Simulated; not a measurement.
The elements of this relaxed trial crystal are hidden behind letters.

```
lattice vectors (Å)
  -6.3047    6.3047    3.7215
   6.3047   -6.3047    3.7215
   6.3047    6.3047   -3.7215
fractional positions
X 0.5000 0.5000 0.5000
X 0.0000 0.0000 0.5000
X 0.5000 0.6947 0.1947
X 0.6947 0.5000 0.1947
X 0.3053 0.5000 0.8053
X 0.5000 0.3053 0.8053
X 0.0000 0.5000 0.0000
X 0.5000 0.0000 0.0000
Z 0.6784 0.6784 0.3568
Z 0.3216 0.3216 0.6432
Z 0.3216 0.6784 0.0000
Z 0.6784 0.3216 0.0000
```

All numbers below come from an electronic-structure code, DFT PBE, scalar-relativistic, plane waves, PAW. Settings of the last relaxation (12-atom cell): 420 eV, 4×4×4 k points, Gaussian smearing of 0.02 eV, no spin polarisation.

```
Space group                               : I4/mmm (No. 139)
Conventional cell                         : a = 12.609 Å, c = 7.443 Å
Volume per atom                           : 49.31 Å³
Density                                   : 0.52 g/cm³
Energy over the elements                  : −1.027 eV/atom
Gap on the 4×4×4 mesh of the 12-atom cell : 3.47 eV
```

Energies are uncorrected and count from the elements' standard states at the same level.

Question: X is an s-block element of period 2 and Z is a p-block element of period 3. Which elements are they?

Answer: X = Li, Z = S, so the formula is Li2S. Density times volume gives a mean mass of 0.52 × 49.31/1.6605 = 15.4 u per atom, and this set has 15.3 u. Li on a site of symmetry 2/m has 2 S at 2.26 Å; around Li on a site of symmetry m2m lie 2 S at 2.26 Å; around S lie 4 Li at 2.26 Å. Other sets within the hints have nearly the same mass, so mass alone doesn't settle it; this one was computed.

Kohn–Sham gaps at this level usually fall short of measured ones. Symmetry constrained the relaxation, so the result can be a saddle point.

Wall-clock times with 12 atoms in the input, where recorded: PBE single point, 12 s; PBE cell relaxation (2 runs), 59 to 87 s each. They ran on one thread of Arm Neoverse V2. Launch command: `dft run input.yaml --threads 1 --pin off --max-ram 2560MiB --backend cpu --events-out ev --progress --plain --runs-dir out`. The times give a sense of scale, and aren't a controlled comparison. The hosts were shared, and the program was a development build.
